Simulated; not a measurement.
## Li2ZrN2 (P-3m1) at 2 levels of theory

One geometry, relaxed with PBE; plane waves with PAW potentials, scalar-relativistic. No spin polarisation. Gaps are the least over mesh and band path; pressure is positive in compression.

```cif
data_structure
_symmetry_space_group_name_H-M 'P 1'
_symmetry_Int_Tables_number 1
_cell_length_a 3.2863
_cell_length_b 3.2863
_cell_length_c 5.4687
_cell_angle_alpha 90.000
_cell_angle_beta 90.000
_cell_angle_gamma 120.000
_cell_volume 51.15
loop_
_atom_site_label
_atom_site_type_symbol
_atom_site_fract_x
_atom_site_fract_y
_atom_site_fract_z
_atom_site_occupancy
Li1 Li 0.66667 0.33333 0.61794 1
Li2 Li 0.33333 0.66667 0.38206 1
Zr1 Zr 0.00000 0.00000 0.00000 1
N1 N 0.66667 0.33333 0.22259 1
N2 N 0.33333 0.66667 0.77741 1
```

```tsv
level	cutoff (eV)	k mesh	gap (eV)	pressure (GPa)
PBE	420	12×12×6	1.71	0.0
```

Q: What comes out on the same cell with LDA?

A:
```tsv
level	cutoff (eV)	k mesh	gap (eV)	pressure (GPa)
LDA	420	12×12×6	1.64	-8.7
```

The cell was found from a structure generator's guess, not taken from experiment.

Wall-clock times with 5 atoms in the input, where recorded: PBE cell relaxation, 55 s; PBE single point, 2 min; LDA single point, 2.1 min. They ran on one thread of Intel Xeon at 2.5 GHz (Skylake/Cascade Lake). This isn't a like-for-like benchmark. The hosts were shared, and the program was a development build.
